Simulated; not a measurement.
Two states of TiTe

```
Ti Te
1.0
     5.91974    2.95987    2.95987
     2.95987    5.91974    2.95987
     2.95987    2.95987    5.91974
Ti Te
2 2
Direct
  0.00000 0.00000 0.00000
  0.50000 0.50000 0.50000
  0.25000 0.25000 0.25000
  0.75000 0.75000 0.75000
```

Single point with PBE. Cutoff 420 eV, PAW datasets, 6×6×6 Γ-centred k mesh, fermi-dirac filling (width 0.1 eV).

State A: Ti1 up, Ti2 up (collinear spin). State B: Ti1 up, Ti2 down (collinear spin).

Q: Compare the two self-consistent states.

A: State B is lower by 32.5 meV an atom at zero smearing; in free energy at this smearing B lies -27.8 meV an atom from A.

| state | free energy (meV/atom) | largest moment in a small sphere (μB) | net moment (μB/cell) | gap on mesh (eV) | pressure (GPa) | largest force (eV/Å) |
| --- | --- | --- | --- | --- | --- | --- |
| A | 27.8 | 1.47 | 3.48 | metal | -4.5 | 0.00 |
| B | 0.0 | 1.46 | 0.00 | metal | -4.6 | 0.00 |

Origin: a known structure type with other elements, at an estimated volume, so it need not be a known compound.

Cost: two timed runs behind this (inputs of 4 atoms) needed 60 s of wall time each, on one thread (processor not recorded). The program was a development build.
